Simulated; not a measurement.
# YReS (P1): convergence with scf convergence dr2 threshold

Aim: find how far scf convergence dr2 threshold must go before the results for YReS settle, at PBE. This setting moves, with any that are tied to it; all else stays.

Everything below comes from runs of the program. Logs are shortened: lines on timing, memory, paths and dates and some standing lists are left out, and cuts for length are marked.

## (1) The cell of the first run

The typed cell holds 3 atoms: a = 3.889 Å, b = 3.889 Å, c = 3.969 Å, α = 90.00°, β = 90.00°, γ = 90.00°.

The cell was built by a generator and needn't be a form met in nature.

The cell isn't the ideal one: atoms moved at random, drawn with an rms of 0.05 Å.

## (2) With scf convergence dr2 threshold 0.01

input.yaml reads:

```yaml
crystal:
  lattice:
    - [3.88917078, 0.0, 0.0]
    - [0.0, 3.88917078, 0.0]
    - [0.0, 0.0, 3.96913656]
  atoms:
    - { symbol: "Y", position: [0.019237, 0.005016, 0.019327] }
    - { symbol: Re, position: [0.49929, 0.50283, 0.503319] }
    - { symbol: S, position: [0.495893, 0.508272, 0.012651] }
hamiltonian:
  xc: pbe
  pseudopotentials: { kind: nc, accuracy: standard }
kpoints:
  mp_grid: { grid: [5, 5, 5] }
scf:
  occupations: { method: gaussian, width: 0.05 }
  convergence: { dr2_threshold: 0.01 }
output:
  forces: true
  stress: true
  eigenvalues: true
```

Potentials or basis: PseudoDojo standard (PBE files).

Launch:

```
$ dft run input.yaml --threads 2 --pin off --max-ram 5632MiB --backend cpu --events-out ev --progress --plain --runs-dir out
```

It took 13 s on 2 threads of Arm Neoverse V1, shared host; peak memory 0.42 GiB.

What came out:

| Quantity | Value |
| --- | --- |
| Free energy | -3770.6149 eV |
| Pressure | 24.5 GPa |
| Largest force | 3.347 eV/Å |
| Band gap on the k mesh | none (metal or under the smearing width) |

## (3) With scf convergence dr2 threshold 0.001

input.yaml: that of step 2 with these lines changed.

```diff
@@ -16,3 +16,3 @@
   occupations: { method: gaussian, width: 0.05 }
-  convergence: { dr2_threshold: 0.01 }
+  convergence: { dr2_threshold: 0.001 }
 output:
```

Potentials or basis: PseudoDojo standard (PBE files).

Launch:

```
$ dft run input.yaml --threads 2 --pin off --max-ram 5632MiB --backend cpu --events-out ev --progress --plain --runs-dir out
```

It took 13 s on 2 threads of Arm Neoverse V1, shared host; peak memory 0.42 GiB.

Results:

```
Free energy            : -3770.6157 eV
Pressure               : 24.4 GPa
Largest force          : 3.316 eV/Å
Band gap on the k mesh : none (metal or under the smearing width)
```

## (4) With scf convergence dr2 threshold 0.0001

input.yaml: that of step 3 with these lines changed.

```diff
@@ -16,3 +16,3 @@
   occupations: { method: gaussian, width: 0.05 }
-  convergence: { dr2_threshold: 0.001 }
+  convergence: { dr2_threshold: 0.0001 }
 output:
```

Launch:

```
$ dft run input.yaml --threads 2 --pin off --max-ram 5632MiB --backend cpu --events-out ev --progress --plain --runs-dir out
```

Run time: 13 s. Hardware: 2 threads of Arm Neoverse V1, shared host; peak memory 0.42 GiB.

Results:

```yaml
Free_energy: -3770.6158 eV
Pressure: 24.4 GPa
Largest_force: 3.321 eV/Å
Band_gap_on_the_k_mesh: none (metal or under the smearing width)
```

## (5) With scf convergence dr2 threshold 1e-05

input.yaml: that of step 4 with these lines changed.

```diff
@@ -16,3 +16,3 @@
   occupations: { method: gaussian, width: 0.05 }
-  convergence: { dr2_threshold: 0.0001 }
+  convergence: { dr2_threshold: 1.0e-05 }
 output:
```

Launch:

```
$ dft run input.yaml --threads 2 --pin off --max-ram 5632MiB --backend cpu --events-out ev --progress --plain --runs-dir out
```

It took 12 s on 2 threads of Arm Neoverse V1, shared host; peak memory 0.42 GiB.

What came out:

* Free energy: -3770.6158 eV
* Pressure: 24.4 GPa
* Largest force: 3.321 eV/Å
* Band gap on the k mesh: none (metal or under the smearing width)

## (6) With scf convergence dr2 threshold 1e-06

input.yaml: that of step 5 with these lines changed.

```diff
@@ -16,3 +16,3 @@
   occupations: { method: gaussian, width: 0.05 }
-  convergence: { dr2_threshold: 1.0e-05 }
+  convergence: { dr2_threshold: 1.0e-06 }
 output:
```

Potentials or basis: PseudoDojo standard (PBE files).

Launch:

```
$ dft run input.yaml --threads 2 --pin off --max-ram 5632MiB --backend cpu --events-out ev --progress --plain --runs-dir out
```

Run time: 12 s. Hardware: 2 threads of Arm Neoverse V1, shared host; peak memory 0.42 GiB.

It converged, with:

| Item | Value |
| --- | --- |
| Free energy | -3770.6158 eV |
| Pressure | 24.4 GPa |
| Largest force | 3.323 eV/Å |
| Band gap on the k mesh | none (metal or under the smearing width) |

## (7) With scf convergence dr2 threshold 1e-07

input.yaml: that of step 6 with these lines changed.

```diff
@@ -16,3 +16,3 @@
   occupations: { method: gaussian, width: 0.05 }
-  convergence: { dr2_threshold: 1.0e-06 }
+  convergence: { dr2_threshold: 1.0e-07 }
 output:
```

Launch:

```
$ dft run input.yaml --threads 2 --pin off --max-ram 5632MiB --backend cpu --events-out ev --progress --plain --runs-dir out
```

It took 12 s on 2 threads of Arm Neoverse V1, shared host; peak memory 0.42 GiB.

Results (log left out):

* Free energy: -3770.6158 eV
* Pressure: 24.4 GPa
* Largest force: 3.322 eV/Å
* Band gap on the k mesh: none (metal or under the smearing width)

## (8) With scf convergence dr2 threshold 1e-09

input.yaml: that of step 7 with these lines changed.

```diff
@@ -16,3 +16,3 @@
   occupations: { method: gaussian, width: 0.05 }
-  convergence: { dr2_threshold: 1.0e-07 }
+  convergence: { dr2_threshold: 1.0e-09 }
 output:
```

Launch:

```
$ dft run input.yaml --threads 2 --pin off --max-ram 5632MiB --backend cpu --events-out ev --progress --plain --runs-dir out
```

Wall time 13 s (2 threads of Arm Neoverse V1, shared host); peak memory 0.42 GiB.

It converged, with:

- Free energy: -3770.6158 eV
- Pressure: 24.4 GPa
- Largest force: 3.322 eV/Å
- Band gap on the k mesh: none (metal or under the smearing width)

## (9) With scf convergence dr2 threshold 1e-11

input.yaml: that of step 8 with these lines changed.

```diff
@@ -16,3 +16,3 @@
   occupations: { method: gaussian, width: 0.05 }
-  convergence: { dr2_threshold: 1.0e-09 }
+  convergence: { dr2_threshold: 1.0e-11 }
 output:
```

Potentials or basis: PseudoDojo standard (PBE files).

Launch:

```
$ dft run input.yaml --threads 2 --pin off --max-ram 5632MiB --backend cpu --events-out ev --progress --plain --runs-dir out
```

What it wrote:

```text
Warning: RAYON_NUM_THREADS=2 ignored (pool sized by the plan → 2); use --threads N
Engine: dft, aarch64-unknown-linux-gnu
Pseudopotentials: kind: nc
Pseudopotential: Y, nc, valence charge 11, recommended cutoff 979.609905 eV (normal), Y.nc.paw (PseudoDojo's, or run here from an input of PseudoDojo's; its table is named by hamiltonian.pseudopotentials.accuracy)
Pseudopotential: Re, nc, valence charge 15, recommended cutoff 979.609905 eV (normal), Re.nc.paw (PseudoDojo's, or run here from an input of PseudoDojo's; its table is named by hamiltonian.pseudopotentials.accuracy)
Pseudopotential: S, nc, valence charge 6, recommended cutoff 770 eV (normal), S.nc.paw (PseudoDojo's, or run here from an input of PseudoDojo's; its table is named by hamiltonian.pseudopotentials.accuracy)
Functional definition: PBE
  parameter kappa = 0.804
  parameter beta = 0.06672455060314922
  exchange = pbe_x(kappa = kappa, mu = beta*pi^2/3)
  correlation = pbe_c(beta = beta)
Crystal: 3 atoms, lattice volume = 60.036 Å³
Basis set: ecut = 979.609905 eV, 4173 PW (Γ), exchange–correlation on 80×80×90 points (8 copies of the dense FFT grid, shifted against one another)
Bands: 20, of which v1, the nominal top of the filled ones, is band 16 counted from 1 (15 counted from 0)
Symmetry: 1 space group operations
Space group: P1 (ITA 1), of the structure as read, at distance tolerance 3.9e-5 Å
k-points: 63 of 125 (time reversal used)
Non-local potential: Y, projectors of the file, l = 0: 2, l = 1: 2, l = 2: 2
Non-local potential: Re, projectors of the file, l = 0: 2, l = 1: 2, l = 2: 2, l = 3: 2
Non-local potential: S, projectors of the file, l = 0: 2, l = 1: 2, l = 2: 2
Initial density: superposition of atomic densities (chi_scale 0.1, normalization cell, long waves kept (reshape's long-wave potential 0.00 eV rms))
Initial wavefunctions: pseudopotential atomic-orbital guess
Functional: x = pbe(κ = 0.804, μ = 0.2195149727645171), c = pbe(β = 0.06672455060314922)
SCF iter   1: F=—  HF=-3770.841572 eV  |F-HF|=—  |Δ(HF+E_count)|=         —  Δρ=4.30e-2  dr2=8.13e-1  ethr=3.10e-3  ⟨swp⟩=8.2  Hψ=8180  notcnv=0
preconditioner: auto → Resta (q_TF=auto, 2.457 Å⁻¹)  ε∞=8.2  [insulator: Δε(μ)=0.156 eV  Ē_g=7.153 eV  σ=0.050 eV  W_gap=0.80  n_scr=18 (ndim 8)  ℏωp=19.2 eV  f_vac=0.000  D(μ)=0.86/eV (n_scr^D=2)  ε∞_Penn≈8.2]
SCF iter   2: F=—  HF=-3770.670124 eV  |F-HF|=—  |Δ(HF+E_count)|=   1.71e-1  Δρ=2.24e-2  dr2=2.39e-1  ethr=2.54e-3  ⟨swp⟩=2.2  Hψ=2007  notcnv=0  defer=20
SCF iter   3: F=—  HF=-3770.623743 eV  |F-HF|=—  |Δ(HF+E_count)|=   4.64e-2  Δρ=8.98e-3  dr2=6.05e-2  ethr=7.46e-4  ⟨swp⟩=2.4  Hψ=2073  notcnv=0  defer=20
SCF iter   4: F=—  HF=-3770.615729 eV  |F-HF|=—  |Δ(HF+E_count)|=   8.01e-3  Δρ=2.14e-3  dr2=3.38e-3  ethr=1.89e-4  ⟨swp⟩=3.2  Hψ=2590  notcnv=0  defer=20
SCF iter   5: F=—  HF=-3770.615884 eV  |F-HF|=—  |Δ(HF+E_count)|=   1.56e-4  Δρ=5.09e-4  dr2=2.00e-4  ethr=1.06e-5  ⟨swp⟩=2.3  Hψ=2157  notcnv=0  defer=20
SCF iter   6: F=—  HF=-3770.615886 eV  |F-HF|=—  |Δ(HF+E_count)|=   1.86e-6  Δρ=1.02e-4  dr2=5.45e-6  ethr=6.24e-7  ⟨swp⟩=2.6  Hψ=2380  notcnv=0  defer=20
SCF iter   7: F=—  HF=-3770.615893 eV  |F-HF|=—  |Δ(HF+E_count)|=   6.44e-6  Δρ=1.84e-5  dr2=2.16e-7  ethr=1.70e-8  ⟨swp⟩=2.6  Hψ=2415  notcnv=0  defer=20
SCF iter   8: F=—  HF=-3770.615808 eV  |F-HF|=—  |Δ(HF+E_count)|=   8.49e-5  Δρ=4.72e-6  dr2=1.43e-8  ethr=6.75e-10  ⟨swp⟩=2.7  Hψ=2329  notcnv=0  defer=20
SCF iter   9: F=—  HF=-3770.615808 eV  |F-HF|=—  |Δ(HF+E_count)|=   1.11e-9  Δρ=1.04e-6  dr2=9.65e-10  ethr=4.46e-11  ⟨swp⟩=2.5  Hψ=2413  notcnv=0  defer=20
SCF iter  10: F=—  HF=-3770.615808 eV  |F-HF|=—  |Δ(HF+E_count)|=  9.00e-11  Δρ=2.21e-7  dr2=3.51e-11  ethr=3.02e-12  ⟨swp⟩=2.2  Hψ=1968  notcnv=0  defer=20
SCF iter  11: F=-3770.615808 eV  HF=-3770.615808 eV  |F-HF|=9.09e-13  |Δ(HF+E_count)|=  5.46e-12  Δρ=4.88e-8  dr2=1.51e-12  ethr=1.00e-12  ⟨swp⟩=11.7  Hψ=8711  notcnv=0
SCF 1 converged in 11 iterations: F = -3770.615808 eV  dr2 = 1.51e-12
SCF converged after 11 iterations
Free energy (F): -3770.615808 eV
Harris-Foulkes:  -3770.615808 eV  (|F-HF|=9.09e-13)
Internal energy: -3770.614692 eV  (E = F + TS)
E sigma→0 (E₀):  -3770.615250 eV
Entropy (-TS):   -0.001116 eV (-0.372 meV/atom)
Fermi energy:    13.845427 eV
--- Per-component energies (eV) ---
  E_band       = -273.138032
  E_kinetic    = 1087.080674
  E_local      = -2365.394626  (includes V_loc(G=0)·N_el)
  E_nonlocal   = 260.252225
  E_hartree    = 686.285774
  E_xc         = -779.148614
  E_vxc        = -627.647873  (∫ρ·V_xc dr)
  E_ewald      = -2659.690125
  E_smearing   = -0.001116  (= −TS)
  E_closure    = 0.000000  (closes the sum)
  Σ components = -3770.615808   (vs F -3770.615808, Δ=0.00e0)
--- Forces (eV/Å), atoms counted from 1 ---
  atom   1  Y     -0.57777856     0.08159358    -0.08509170
  atom   2  Re     0.02925084    -0.03444257     3.32203296
  atom   3  S      0.54852775    -0.04715102    -3.23694095
  max |Σ_I F_I| component: 3.06e-7 eV/Å
--- Stress (GPa, compression-positive) ---
       -2.220456      -0.102524       0.147940
       -0.102524      -1.922356      -0.164538
        0.147940      -0.164538      77.461926
  P = ⅓ Tr σ = 24.4397 GPa (244.397 kbar)
--- Band table (eV; the first three rows and the last of 63) ---
  k-point 0: bands = ["-65.8208", "-29.0587", "-28.5211", "-27.5448", "-27.5436", "-9.1163", "-9.1131", "-8.8755", "-2.6855", "9.2141", "9.4481", "9.4841", "10.5945", "10.9216", "11.4155", "11.4577", "13.0110", "14.1070", "15.4047", "16.7718"]
  k-point 1: bands = ["-65.8205", "-29.0612", "-28.5344", "-27.5442", "-27.5430", "-9.1147", "-9.1116", "-8.9166", "-2.1316", "8.0146", "8.5168", "8.5457", "9.6438", "11.1869", "12.9228", "12.9781", "13.2728", "14.7645", "15.6298", "16.3338"]
  k-point 2: bands = ["-65.8199", "-29.0660", "-28.5552", "-27.5434", "-27.5421", "-9.1120", "-9.1092", "-8.9819", "-0.8789", "5.1049", "7.7290", "7.7360", "10.2736", "12.0011", "13.4226", "13.7457", "14.8918", "14.9067", "15.4979", "16.2239"]
  k-point 62: bands = ["-65.8202", "-29.0459", "-28.5377", "-27.5536", "-27.5463", "-9.3194", "-9.1538", "-8.8958", "-1.7038", "6.9655", "7.7368", "8.1892", "11.1846", "11.7804", "12.4454", "13.0117", "13.9083", "15.1520", "16.7470", "17.5630"]
```

Run time: 15 s. Hardware: 2 threads of Arm Neoverse V1, shared host; peak memory 0.42 GiB.

Results:

| Item | Value |
| --- | --- |
| Free energy | -3770.6158 eV |
| Pressure | 24.4 GPa |
| Largest force | 3.322 eV/Å |
| Band gap on the k mesh | none (metal or under the smearing width) |

## (10) Summary

| scf convergence dr2 threshold | energy less the tightest run, at zero smearing (meV/atom) | pressure (GPa) | largest force (eV/Å) | SCF cycles | CPU time (s) | peak memory (GiB) |
| --- | --- | --- | --- | --- | --- | --- |
| 0.01 | 0.30 | 24.52 | 3.347 | 4 | 26 | 0.42 |
| 0.001 | 0.02 | 24.43 | 3.316 | 5 | 26 | 0.42 |
| 0.0001 | 0.00 | 24.44 | 3.321 | 6 | 25 | 0.42 |
| 1e-05 | 0.00 | 24.44 | 3.321 | 6 | 25 | 0.42 |
| 1e-06 | 0.00 | 24.44 | 3.323 | 7 | 24 | 0.42 |
| 1e-07 | 0.00 | 24.44 | 3.322 | 8 | 23 | 0.42 |
| 1e-09 | 0.00 | 24.44 | 3.322 | 9 | 26 | 0.42 |
| 1e-11 | 0.00 | 24.44 | 3.322 | 11 | 30 | 0.42 |

Against the tightest run, the energy stays within 1 meV/atom from 0.01 on; the pressure stays within 0.1 GPa from 0.01 on; the largest force stays within 0.005 eV/Å from 0.0001 on. The tightest run that finished is the yardstick and may itself not be fully converged.
